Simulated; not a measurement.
A relaxation computed with an electronic-structure code, from input to last step.

```yaml
crystal:
  lattice:
    - [2.90301778, -5.02817426, 0.0]
    - [2.90301778, 5.02817426, 0.0]
    - [0.0, 0.0, 9.28965688]
  atoms:
    - { symbol: Al, position: [0.3313360912, 0.1701773473, 0.1252920261] }
    - { symbol: Al, position: [0.3262816376, 0.1702989799, 0.6257749882] }
    - { symbol: Al, position: [0.8364976711, 0.1689675441, 0.6261524821] }
    - { symbol: Al, position: [0.3315162738, 0.6668301686, 0.1234259636] }
    - { symbol: Al, position: [0.3291745698, 0.6660288701, 0.6206709698] }
    - { symbol: Al, position: [0.835817703, 0.6613852544, 0.1274320362] }
    - { symbol: Al, position: [0.8274269116, 0.6613492975, 0.622566025] }
    - { symbol: Al, position: [0.6652980711, 0.3333827082, 0.8769558133] }
    - { symbol: Al, position: [0.1618088856, 0.3270016906, 0.8736622131] }
    - { symbol: Al, position: [0.6671128098, 0.8348674257, 0.8728841613] }
    - { symbol: Al, position: [0.1642386428, 0.8353750538, 0.373450085] }
    - { symbol: Al, position: [0.1655730488, 0.8391563482, 0.8724002343] }
    - { symbol: Ta, position: [0.8334373911, 0.1704709065, 0.1266835943] }
    - { symbol: Ta, position: [0.6606795596, 0.3302374553, 0.3756112225] }
    - { symbol: Ta, position: [0.1640418393, 0.3350665882, 0.3754308757] }
    - { symbol: Ta, position: [0.6631710742, 0.8343919767, 0.371642925] }
  symmetry: { detect: false }
basis:
  ecutwfc: 420
kpoints:
  mp_grid: { grid: [3, 3, 2], shift: [0.0, 0.0, 0.5] }
hamiltonian:
  xc: pbe
scf:
  occupations: { method: gaussian, width: 0.1 }
  lower_state_search: "off"
output:
  forces: true
  stress: true
  eigenvalues: true
relax:
  adjacent_minimum: "off"
  f_tol: 0.04
  max_steps: 50
  cell: { stress_tol: 0.3 }
```

```bash
dft run input.yaml --threads 4 --pin off --max-ram 9216MiB --backend cpu --events-out ev --progress --plain --runs-dir out
```

Method: DFT PBE, scalar-relativistic, plane waves, PAW.

Of 14 frames 9 are shown, positions in Å and forces in eV/Å; the SCF threshold varies from step to step. Steps run on the plane waves of an earlier cell, with a Pulay correction in the pressure. The basis is chosen afresh for the last frame, the zero of the energies, and at times for earlier ones too; energy and pressure can step there, also at an unchanged geometry. Where two frames share a geometry here, they differ by under 2 meV/atom and 0.3 GPa.

```xyz
16
Lattice="2.9030 -5.0282 0.0000 2.9030 5.0282 0.0000 0.0000 0.0000 9.2897" Properties=species:S:1:pos:R:3:forces:R:3 pbc="T T T" step=1 free_energy_over_end_meV_per_atom=22.85 pressure_GPa=-0.99
Al    1.4559   -0.8103    1.1639   -0.0681   -0.0885    0.1890
Al    1.4416   -0.7843    5.8132   -0.1951   -0.3225   -0.1087
Al    2.9189   -3.3565    5.8167   -0.2024    0.1180   -0.2647
Al    2.8982    1.6860    1.1466    0.0845    0.0192    0.1045
Al    2.8891    1.6938    5.7658    0.1576    0.3044    0.1612
Al    4.3464   -0.8771    1.1838    0.1253    0.2774    0.0072
Al    4.3219   -0.8351    5.7834    0.2728   -0.0671    0.0419
Al    2.8992   -1.6689    8.1466    0.0618   -0.0407   -0.0853
Al    1.4190    0.8306    8.1160    0.1211    0.1638    0.1108
Al    4.3603    0.8435    8.1088   -0.0705    0.0378    0.0854
Al    2.9019    3.3746    3.4692   -0.0430    0.0077    0.3986
Al    2.9167    3.3869    8.1043   -0.1010   -0.1599   -0.0443
Ta    2.9144   -3.3335    1.1768   -0.2865   -0.2141   -1.2921
Ta    2.8767   -1.6615    3.4893    0.1044    0.4367    0.2565
Ta    1.4489    0.8599    3.4876    0.3319   -0.2332    0.0488
Ta    4.3475    0.8609    3.4524   -0.2928   -0.2390    0.3913
16
Lattice="2.8701 -4.9643 0.0018 2.8654 4.9616 -0.0031 -0.0020 -0.0045 9.3515" Properties=species:S:1:pos:R:3:forces:R:3 pbc="T T T" step=2 free_energy_over_end_meV_per_atom=4.91 pressure_GPa=0.55
Al    1.4293   -0.8204    1.2002    0.0481   -0.0273    0.1014
Al    1.4011   -0.8180    5.8459   -0.0413   -0.0213    0.0258
Al    2.8601   -3.3002    5.8140    0.0508    0.0280    0.0428
Al    2.8657    1.6669    1.1804   -0.1083   -0.0642    0.1888
Al    2.8700    1.7028    5.8389   -0.0587    0.0214    0.0342
Al    4.3091   -0.8291    1.1978   -0.1533   -0.0614    0.1498
Al    4.3089   -0.8342    5.8435    0.0877   -0.0151    0.0656
Al    2.8697   -1.6484    8.1730   -0.0421    0.0658   -0.1623
Al    1.4202    0.8311    8.1660    0.1006   -0.0506   -0.1817
Al    4.2898    0.8308    8.1582   -0.1212   -0.0662   -0.1827
Al    2.8589    3.3278    3.5591    0.0264   -0.0446    0.0149
Al    2.8648    3.3156    8.1635    0.0012    0.0111    0.1330
Ta    2.8325   -3.3241    0.9963    0.3316    0.1639    0.0128
Ta    2.8652   -1.5955    3.5346   -0.0474   -0.2863   -0.0748
Ta    1.4657    0.8208    3.5091   -0.2672    0.2096    0.0908
Ta    4.2666    0.8228    3.5285    0.1932    0.1372   -0.2584
16
Lattice="2.8607 -4.9451 0.0061 2.8526 4.9404 -0.0056 0.0008 -0.0108 9.4644" Properties=species:S:1:pos:R:3:forces:R:3 pbc="T T T" step=4 free_energy_over_end_meV_per_atom=0.79 pressure_GPa=0.06
Al    1.4272   -0.8229    1.2448    0.0251   -0.0007    0.0045
Al    1.4025   -0.8218    5.9108   -0.1513   -0.0798   -0.0024
Al    2.8589   -3.2816    5.9005   -0.0095   -0.0044   -0.0986
Al    2.8491    1.6434    1.2340    0.0051   -0.0161    0.0130
Al    2.8537    1.6846    5.9006   -0.0108    0.1655    0.0235
Al    4.2775   -0.8261    1.2470   -0.0339    0.0081    0.0080
Al    4.3073   -0.8250    5.9103    0.1474   -0.0825    0.0112
Al    2.8504   -1.6328    8.2353    0.0005   -0.0314   -0.0038
Al    1.4412    0.8079    8.2295   -0.0116    0.0163   -0.0150
Al    4.2536    0.8064    8.2272    0.0273    0.0183    0.0039
Al    2.8493    3.3062    3.5860   -0.0040    0.0032    0.0909
Al    2.8460    3.2981    8.3550   -0.0032   -0.0052   -0.0295
Ta    2.8506   -3.3002    0.9573    0.0302   -0.0059   -0.0035
Ta    2.8530   -1.6115    3.5726   -0.0043   -0.0100    0.0104
Ta    1.4362    0.8292    3.5537   -0.0112    0.0220    0.0370
Ta    4.2661    0.8284    3.5600    0.0041    0.0025   -0.0495
16
Lattice="2.8654 -4.9182 0.0128 2.8704 4.9211 -0.0034 0.0150 -0.0149 9.4723" Properties=species:S:1:pos:R:3:forces:R:3 pbc="T T T" step=5 free_energy_over_end_meV_per_atom=0.53 pressure_GPa=0.10
Al    1.4424   -0.8577    1.2649    0.0054   -0.0018    0.0085
Al    1.4065   -0.8037    5.9262   -0.1273   -0.0545    0.0174
Al    2.8720   -3.2467    5.9030   -0.0010   -0.0086   -0.0441
Al    2.8548    1.6156    1.2241    0.0034   -0.0224   -0.0043
Al    2.8765    1.6938    5.9014    0.0085    0.1277    0.0019
Al    4.2769   -0.8590    1.2608   -0.0054   -0.0202    0.0095
Al    4.3406   -0.7993    5.9236    0.1267   -0.0475    0.0282
Al    2.8702   -1.6558    8.2549    0.0058    0.0140   -0.0364
Al    1.4704    0.7963    8.2330    0.0235   -0.0133   -0.0244
Al    4.2767    0.7959    8.2339   -0.0343   -0.0142   -0.0268
Al    2.8726    3.3191    3.5954    0.0073   -0.0028    0.0666
Al    2.8727    3.2963    8.3803    0.0092    0.0010   -0.0529
Ta    2.8543   -3.3397    0.9583   -0.0173    0.0137    0.0522
Ta    2.8723   -1.5639    3.6103    0.0108    0.0042   -0.0170
Ta    1.4521    0.8547    3.5550    0.0356    0.0271   -0.0494
Ta    4.3051    0.8627    3.5336   -0.0509   -0.0023    0.0709
16
Lattice="2.8624 -4.9208 0.0228 2.8674 4.9237 -0.0254 -0.0042 -0.0446 9.4890" Properties=species:S:1:pos:R:3:forces:R:3 pbc="T T T" step=7 free_energy_over_end_meV_per_atom=0.06 pressure_GPa=0.00
Al    1.4370   -0.8732    1.2712   -0.0037   -0.0002    0.0033
Al    1.3806   -0.8187    5.9361    0.0149    0.0144    0.0052
Al    2.8595   -3.2587    5.9093    0.0026    0.0027    0.0111
Al    2.8523    1.5992    1.2123    0.0012   -0.0001   -0.0070
Al    2.8633    1.6979    5.9004    0.0044   -0.0204   -0.0063
Al    4.2701   -0.8741    1.2647    0.0048   -0.0005   -0.0008
Al    4.3406   -0.8153    5.9329   -0.0141    0.0160   -0.0009
Al    2.8507   -1.6892    8.2645   -0.0003    0.0086   -0.0079
Al    1.4541    0.7668    8.2357    0.0057   -0.0108   -0.0002
Al    4.2473    0.7662    8.2326   -0.0111   -0.0095   -0.0001
Al    2.8625    3.3133    3.5933   -0.0007   -0.0040   -0.0077
Al    2.8555    3.2742    8.3748    0.0032    0.0116    0.0064
Ta    2.8504   -3.3525    0.9619   -0.0149   -0.0069    0.0108
Ta    2.8611   -1.5698    3.6217    0.0013    0.0065    0.0003
Ta    1.4420    0.8506    3.5495    0.0009   -0.0050   -0.0215
Ta    4.2874    0.8548    3.5349    0.0059   -0.0024    0.0151
16
Lattice="2.8646 -4.9182 0.0307 2.8695 4.9210 -0.0375 -0.0110 -0.0630 9.4862" Properties=species:S:1:pos:R:3:forces:R:3 pbc="T T T" step=8 free_energy_over_end_meV_per_atom=0.03 pressure_GPa=0.04
Al    1.4365   -0.8892    1.2757   -0.0012    0.0017    0.0054
Al    1.3776   -0.8206    5.9363    0.0168    0.0088    0.0049
Al    2.8606   -3.2592    5.9115    0.0051    0.0012    0.0095
Al    2.8519    1.5854    1.2005   -0.0025    0.0022   -0.0108
Al    2.8643    1.6920    5.8894    0.0025   -0.0218   -0.0023
Al    4.2687   -0.8892    1.2657    0.0033   -0.0051    0.0020
Al    4.3447   -0.8161    5.9304   -0.0151    0.0052    0.0012
Al    2.8456   -1.7122    8.2647   -0.0018    0.0128   -0.0064
Al    1.4516    0.7477    8.2292    0.0071   -0.0040    0.0011
Al    4.2366    0.7460    8.2241   -0.0145   -0.0021   -0.0005
Al    2.8622    3.3079    3.5854    0.0006    0.0018   -0.0107
Al    2.8516    3.2633    8.3688    0.0003    0.0112   -0.0058
Ta    2.8489   -3.3692    0.9651   -0.0031    0.0055    0.0241
Ta    2.8615   -1.5662    3.6293   -0.0002   -0.0075   -0.0220
Ta    1.4402    0.8488    3.5399    0.0113   -0.0057   -0.0012
Ta    4.2917    0.8539    3.5232   -0.0088   -0.0039    0.0115
16
Lattice="2.8643 -4.9212 0.0296 2.8689 4.9239 -0.0381 -0.0136 -0.0626 9.4851" Properties=species:S:1:pos:R:3:forces:R:3 pbc="T T T" step=10 free_energy_over_end_meV_per_atom=0.01 pressure_GPa=-0.01
Al    1.4341   -0.8848    1.2742   -0.0010   -0.0009    0.0010
Al    1.3800   -0.8226    5.9349   -0.0003   -0.0011   -0.0007
Al    2.8613   -3.2634    5.9114    0.0010   -0.0006   -0.0018
Al    2.8499    1.5894    1.1999   -0.0013    0.0011    0.0006
Al    2.8648    1.6890    5.8885    0.0016    0.0008    0.0003
Al    4.2685   -0.8860    1.2627   -0.0007   -0.0012   -0.0001
Al    4.3418   -0.8186    5.9276    0.0013   -0.0002   -0.0011
Al    2.8407   -1.7077    8.2629   -0.0011   -0.0021    0.0022
Al    1.4465    0.7522    8.2292   -0.0017    0.0027    0.0012
Al    4.2307    0.7506    8.2234   -0.0020    0.0023    0.0001
Al    2.8617    3.3050    3.5829   -0.0009   -0.0003   -0.0002
Al    2.8473    3.2704    8.3632    0.0008   -0.0001   -0.0029
Ta    2.8466   -3.3650    0.9668   -0.0045   -0.0002    0.0006
Ta    2.8611   -1.5739    3.6236   -0.0019   -0.0009    0.0020
Ta    1.4411    0.8431    3.5418    0.0031   -0.0003    0.0008
Ta    4.2901    0.8486    3.5237    0.0076    0.0008   -0.0019
16
Lattice="2.8638 -4.9197 0.0293 2.8699 4.9232 -0.0391 -0.0158 -0.0632 9.4848" Properties=species:S:1:pos:R:3:forces:R:3 pbc="T T T" step=11 free_energy_over_end_meV_per_atom=0.00 pressure_GPa=0.01
Al    1.4322   -0.8865    1.2751   -0.0005    0.0002    0.0010
Al    1.3803   -0.8220    5.9351    0.0010   -0.0001    0.0008
Al    2.8619   -3.2621    5.9108    0.0022   -0.0003    0.0000
Al    2.8478    1.5883    1.1981   -0.0005    0.0000   -0.0008
Al    2.8666    1.6890    5.8868    0.0019   -0.0004    0.0000
Al    4.2664   -0.8881    1.2614   -0.0004    0.0002   -0.0006
Al    4.3427   -0.8173    5.9264    0.0006    0.0005   -0.0006
Al    2.8369   -1.7083    8.2634   -0.0017    0.0013   -0.0006
Al    1.4432    0.7531    8.2289   -0.0016    0.0002   -0.0005
Al    4.2259    0.7513    8.2217   -0.0030    0.0008    0.0008
Al    2.8629    3.3049    3.5817   -0.0008   -0.0004    0.0009
Al    2.8450    3.2719    8.3607    0.0018   -0.0005   -0.0003
Ta    2.8434   -3.3667    0.9669   -0.0041    0.0018   -0.0006
Ta    2.8617   -1.5725    3.6244    0.0021   -0.0008   -0.0024
Ta    1.4431    0.8432    3.5421    0.0027   -0.0039    0.0045
Ta    4.2930    0.8498    3.5202    0.0003    0.0014   -0.0017
16
Lattice="2.8573 -4.9146 0.0220 2.8770 4.9260 -0.0520 -0.0481 -0.0684 9.4856" Properties=species:S:1:pos:R:3:forces:R:3 pbc="T T T" step=14 free_energy_over_end_meV_per_atom=0.00 pressure_GPa=0.05
Al    1.4072   -0.8866    1.2807   -0.0002    0.0068    0.0019
Al    1.3826   -0.8247    5.9348    0.0039    0.0040    0.0058
Al    2.8650   -3.2595    5.9026    0.0044    0.0023    0.0091
Al    2.8203    1.5897    1.1857    0.0018   -0.0044   -0.0027
Al    2.8809    1.6903    5.8732   -0.0011    0.0013    0.0015
Al    4.2417   -0.8917    1.2387    0.0018    0.0081   -0.0006
Al    4.3455   -0.8098    5.9080   -0.0021    0.0057    0.0012
Al    2.7833   -1.7075    8.2613   -0.0013    0.0148   -0.0103
Al    1.3881    0.7638    8.2263    0.0041   -0.0136   -0.0074
Al    4.1660    0.7583    8.2060   -0.0041   -0.0146    0.0037
Al    2.8690    3.2996    3.5690   -0.0014   -0.0006    0.0071
Al    2.8097    3.2831    8.3412    0.0033   -0.0117    0.0163
Ta    2.8061   -3.3664    0.9629    0.0035    0.0249    0.0040
Ta    2.8645   -1.5736    3.6177    0.0106    0.0011   -0.0355
Ta    1.4590    0.8318    3.5536    0.0078   -0.0147    0.0015
Ta    4.3111    0.8522    3.4868   -0.0311   -0.0095    0.0042
```

The run took 74 s on 4 threads of Arm Neoverse V1, on a shared host, peak memory 0.67 GiB.

The k mesh is coarse. Spin–orbit coupling is left out, which can shift energies with elements as heavy as these.